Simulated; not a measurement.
Theory: DFT PBE, scalar-relativistic, plane waves, PAW. Settings: cutoff 420 eV, Γ-centred meshes spaced at most about 0.3 Å⁻¹, and about 0.25 Å⁻¹ or finer for metals (2π included), Gaussian smearing. No spin polarisation.

Each guess is relaxed in cell and atoms at zero pressure, on a coarse mesh first where it starts far from rest and then on a converged one. The steps can't lower the symmetry of the start, but it can rise. Energies are static (0 K, no zero-point motion).

Two unrelaxed guesses for PdPt₂:

A.

```
CELL_PARAMETERS angstrom
2.77548 0.00000 0.00000
0.00000 2.77548 0.00000
0.00000 0.00000 5.72651
ATOMIC_POSITIONS crystal
Pd 0.00000 0.00000 0.00000
Pt 0.50000 0.50000 0.29500
Pt 0.50000 0.50000 0.70500
```

B.

```
CELL_PARAMETERS angstrom
4.35706 0.00000 0.00000
-2.17853 3.77333 0.00000
0.00000 0.00000 2.56907
ATOMIC_POSITIONS crystal
Pd 0.00000 0.00000 0.00000
Pt 0.33333 0.66667 0.50000
Pt 0.66667 0.33333 0.50000
```

Question: Which guess leads to the lower structure, and by how much?

Answer: B ends lower, by 58 meV/atom. A: P4/mmm at 14.7 Å³/atom → P4/mmm at 16.4 Å³/atom; B: P6/mmm at 14.1 Å³/atom → P6/mmm at 15.9 Å³/atom. Counting all near atoms (those within 1.25 times the shortest distance at each site), the end of A has Pd 12, Pt 9 and the end of B has Pd 14, Pt 11. End of A. Conventional cell: a = 2.721 Å, c = 6.646 Å. Pd has 4 Pd at 2.72 Å and 8 Pt at 2.80 Å; around Pt lie 1 Pt at 2.57 Å, 4 Pt at 2.72 Å and 4 Pd at 2.80 Å. End of B. Conventional cell: a = 4.507 Å, c = 2.716 Å. Pd is surrounded by 2 Pd at 2.72 Å and 12 Pt at 2.94 Å; Pt is surrounded by 5 Pt at 2.60–2.72 Å and 6 Pd at 2.94 Å.

Ends held by symmetry can be saddle points. Even the lowest of the cells shown lies +0.08 eV/atom against the elements. Spin–orbit coupling, which can matter for Pt, is left out. Some candidate types were left out of the draw beforehand, so a known form may be missing.
